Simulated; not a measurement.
An input:

```yaml
crystal:
  lattice:
    - [4.5655253798, 0.0, 0.0]
    - [-2.2827626899, 3.9538609605, 0.0]
    - [0.0, 0.0, 2.7083477707]
  atoms:
    - { symbol: Pd, position: [0.0, 1.0, 1.0], spin: 0.5 }
    - { symbol: Pd, position: [0.3333333333, 0.6666666667, 0.5], spin: 0.5 }
    - { symbol: Pd, position: [0.6666666667, 0.3333333333, 0.5], spin: 0.5 }
hamiltonian:
  xc: pbe
  pseudopotentials:
    kind: paw
    paw:
      Pd: "pseudopotentials/Pd.paw"
basis:
  ecutwfc: 420
  fft_grid_basis: typed
kpoints:
  mp_grid: { grid: [9, 9, 13], shift: [0, 0, 0] }
magnetization:
  spin_polarized: true
scf:
  occupations: { method: fermi_dirac, width: 0.05 }
  lower_state_search: "off"
output:
  stress: true
  write_density: true
  write_potential: true
  elf: true
  volumetric_format: npy
```

Output

```
Engine: dft, x86_64-unknown-linux-gnu
Pseudopotentials: kind: paw
Pseudopotential: Pd, paw, valence charge 18, recommended cutoff 420 eV (normal) 
Functional definition: PBE
  parameter kappa = 0.804
  parameter beta = 0.06672455060314922
  exchange = pbe_x(kappa = kappa, mu = beta*pi^2/3)
  correlation = pbe_c(beta = beta)
Crystal: 3 atoms, lattice volume = 48.890 Å³
Basis set: ecut = 420 eV, 951 PW (Γ)
Bands: 34, of which v1, the nominal top of the filled ones, is band 27 counted from 1 (26 counted from 0)
Symmetry: 24 space group operations
Space group: P6/mmm (ITA 191), of the structure as read, at distance tolerance 3.7e-5 Å
Magnetic group: BNS 191.233 (UNI 1463), of the structure as read, at distance tolerance 3.7e-5 Å
k-points: 84 of 1053
Non-local potential: Pd, projectors of the file, l = 0: 2, l = 1: 2, l = 2: 2, l = 3: 1
PAW form: soft (Blöchl's): semilocal exchange-correlation on the pseudo side does not see the compensation charge
PAW one-centre angular grid: Pd, 590 points (default); XC on 64 Gauss nodes
Initial density: superposition of atomic densities (chi_scale 0.1, normalization cell)
Starting moments: Σ|m| = 1.5 μB on 3 of 3 sites
Initial wavefunctions: pseudopotential atomic-orbital guess
Functional: x = pbe(κ = 0.804, μ = 0.2195149727645171), c = pbe(β = 0.06672455060314922)
SCF iter   1: F=—  HF=-20921.016625 eV  |F-HF|=—  |Δ(HF+E_count)|=         —  Δρ=8.19e-2 (↑8.19e-2 ↓6.75e-2)  dr2=1.13e1  dr2_m=5.73e-2  M=1.068 μB ∫|m|=1.087 μB  β_m=0.30  ethr=3.10e-3  ⟨swp⟩=5.9  Hψ=22032  notcnv=0  defer=28
spin=Collinear: Kerker preconditioning applied to the charge; magnetization (m = ρ↑ − ρ↓) channel mixes plain (no charge-response kernel on spin).
SCF iter   2: F=—  HF=-20919.070697 eV  |F-HF|=—  |Δ(HF+E_count)|=    1.95e0  Δρ=4.75e-2 (↑4.75e-2 ↓3.77e-2)  dr2=3.63e0  dr2_m=3.40e-2  M=1.004 μB ∫|m|=1.033 μB  β_m=0.30  ethr=3.10e-3  ⟨swp⟩=2.1  Hψ=10338  notcnv=0  defer=180
SCF iter   3: F=—  HF=-20918.197585 eV  |F-HF|=—  |Δ(HF+E_count)|=   8.73e-1  Δρ=1.88e-2 (↑1.40e-2 ↓1.88e-2)  dr2=1.78e-1  dr2_m=2.98e-2  M=0.880 μB ∫|m|=0.924 μB  β_m=0.30  ethr=3.10e-3  ⟨swp⟩=2.0  Hψ=9174  notcnv=0  defer=181
SCF iter   4: F=—  HF=-20918.196610 eV  |F-HF|=—  |Δ(HF+E_count)|=   9.75e-4  Δρ=1.12e-2 (↑8.23e-3 ↓1.12e-2)  dr2=5.43e-2  dr2_m=1.88e-2  M=0.848 μB ∫|m|=0.895 μB  β_m=0.30  ethr=3.30e-4  ⟨swp⟩=2.0  Hψ=7902  notcnv=0  defer=199
SCF iter   5: F=—  HF=-20918.205841 eV  |F-HF|=—  |Δ(HF+E_count)|=   9.23e-3  Δρ=5.74e-3 (↑5.74e-3 ↓5.37e-3)  dr2=2.46e-3  dr2_m=1.21e-2  M=0.818 μB ∫|m|=0.867 μB  β_m=0.30  ethr=1.01e-4  ⟨swp⟩=2.0  Hψ=10522  notcnv=0  defer=199
SCF iter   6: F=—  HF=-20918.207789 eV  |F-HF|=—  |Δ(HF+E_count)|=   1.95e-3  Δρ=4.49e-3 (↑4.49e-3 ↓4.46e-3)  dr2=1.46e-3  dr2_m=7.97e-3  M=0.793 μB ∫|m|=0.842 μB  β_m=0.30  ethr=4.55e-6  ⟨swp⟩=1.0  Hψ=5513  notcnv=0  defer=199
...
iter 16 did not close the SCF: its close was put off for a magnetic moment that had not settled (scf_convergence_deferred on its scf_iter line)
SCF iter  16: F=-20918.212767 eV  HF=-20918.212767 eV  |F-HF|=4.66e-10  |Δ(HF+E_count)|=   1.37e-7  Δρ=7.44e-6 (↑7.44e-6 ↓6.59e-6)  dr2=8.01e-9  dr2_m=2.10e-8  M=0.458 μB ∫|m|=0.484 μB  β_m=0.96  ethr=1.28e-10  ⟨swp⟩=4.8  Hψ=29493  notcnv=0
iter 17 did not close the SCF: its close was put off for a magnetic moment that had not settled (scf_convergence_deferred on its scf_iter line)
SCF iter  17: F=-20918.212767 eV  HF=-20918.212767 eV  |F-HF|=8.69e-10  |Δ(HF+E_count)|=   5.47e-8  Δρ=2.59e-6 (↑2.33e-6 ↓2.59e-6)  dr2=1.85e-9  dr2_m=2.51e-9  M=0.460 μB ∫|m|=0.486 μB  β_m=0.98  ethr=1.48e-11  ⟨swp⟩=4.8  Hψ=28979  notcnv=0
SCF iter  18: F=-20918.212767 eV  HF=-20918.212767 eV  |F-HF|=2.91e-11  |Δ(HF+E_count)|=   6.53e-9  Δρ=4.54e-7 (↑3.15e-7 ↓4.54e-7)  dr2=6.53e-11  dr2_m=3.76e-11  M=0.461 μB ∫|m|=0.486 μB  ethr=3.43e-12  ⟨swp⟩=4.3  Hψ=28586  notcnv=0
SCF 1 converged in 18 iterations: F = -20918.212767 eV  dr2 = 6.53e-11
SCF converged after 18 iterations
Magnetization: 0.4607 μB (27.2304 up, 26.7696 down)
Absolute magnetization: 0.4865 μB (∫|ρ↑−ρ↓|, with the PAW one-centre terms)
Spin contamination: 0.0009 ħ² per cell (⟨S²⟩ above its minimum at these occupations)
Per-site moments (μB) at R_I (Å): [(0.15866814330363938, 1.1171934554137501), (0.1545202085870324, 1.0873117641415422), (0.15452020858703241, 1.0873117641415422)]
Free energy (F): -20918.212767 eV
Harris-Foulkes:  -20918.212767 eV  (|F-HF|=2.91e-11)
Internal energy: -20918.155650 eV  (E = F + TS)
E sigma→0 (E₀):  -20918.184208 eV
Entropy (-TS):   -0.057118 eV (-19.039 meV/atom)
Fermi energy:    17.305595 eV
--- Per-component energies (eV) ---
  E_band       = -526.481545
  E_kinetic    = 1537.411005
  E_local      = -5689.953877  (includes V_loc(G=0)·N_el)
  E_nonlocal   = 652.640820
  E_hartree    = 2297.058242
  E_xc         = -503.818417
  E_vxc        = -631.821919  (∫ρ·V_xc dr)
  E_paw        = -11251.144751  (= ΣΔE_a)
  E_vpaw       = -988.874572  (= ΣTr[D̂ρ^β])
  E_aug_tail   = 0.000637  (compensation charges beyond the density's cutoff)
  E_ewald      = -7960.349310
  E_smearing   = -0.057118  (= −TS)
  E_closure    = 0.000000  (closes the sum)
  Σ components = -20918.212767   (vs F -20918.212767, Δ=0.00e0)
--- Stress (GPa, compression-positive) ---
       -5.590515      -0.000000       0.000000
       -0.000000      -5.590515       0.000000
        0.000000       0.000000      -5.103643
  P = ⅓ Tr σ = -5.4282 GPa (-54.282 kbar)
--- Band table (eV; the first three rows and the last of 168) ---
  k-point 0 ↑: bands = ["-66.6484", "-66.5993", "-66.4063", "-32.4738", "-32.4738", "-32.2709", "-32.2709", "-32.2325", "-32.1839", "-32.0837", "-32.0645", "-32.0645", "10.8870", "12.7508", "14.0565", "14.4119", "14.4496", "14.4496", "14.5063", "14.5063", "15.2294", "15.2294", "15.8997", "15.8997", "16.0112", "16.0112", "17.3643", "17.3643", "24.3600", "24.3600", "24.3779", "24.3779", "24.8591", "25.1534"]
  k-point 1 ↑: bands = ["-66.6471", "-66.5981", "-66.4050", "-32.4723", "-32.4723", "-32.2683", "-32.2683", "-32.2472", "-32.1981", "-32.0988", "-32.0645", "-32.0645", "11.0312", "12.8787", "14.2315", "14.3719", "14.3719", "14.4307", "14.4307", "14.5393", "15.1354", "15.1354", "15.9879", "15.9879", "16.0187", "16.0187", "17.3052", "17.3052", "24.5191", "24.5191", "24.5400", "24.5400", "24.8965", "25.1914"]
  k-point 2 ↑: bands = ["-66.6434", "-66.5946", "-66.4015", "-32.4681", "-32.4681", "-32.2877", "-32.2611", "-32.2611", "-32.2376", "-32.1404", "-32.0644", "-32.0644", "11.4401", "13.2381", "14.1180", "14.1180", "14.2269", "14.2269", "14.7364", "14.9250", "15.0386", "15.0386", "15.9045", "15.9045", "16.2344", "16.2344", "17.1767", "17.1767", "24.9085", "24.9085", "25.0216", "25.0395", "25.0395", "25.3045"]
  k-point 83 ↓: bands = ["-66.4754", "-66.4754", "-66.2574", "-32.3577", "-32.3486", "-32.3486", "-32.1978", "-32.1978", "-32.1700", "-32.0597", "-31.9392", "-31.9392", "12.7607", "13.7995", "13.7995", "13.8639", "14.1377", "14.1377", "14.8688", "14.8688", "15.7166", "15.7166", "15.8595", "17.3792", "17.4197", "17.7205", "17.7205", "19.9939", "21.7825", "21.7825", "24.5619", "24.5619", "25.1603", "31.2898"]
```

Command:

```sh
dft run input.yaml --threads 1 --pin off --max-ram 3584MiB --backend cpu --events-out ev --progress --plain --runs-dir out
```

On 1 thread of Intel(R) Xeon(R) Platinum 8259CL CPU @ 2.50GHz (Skylake/Cascade Lake) (shared host) this took about 48 s of wall time and 45 s of CPU time.
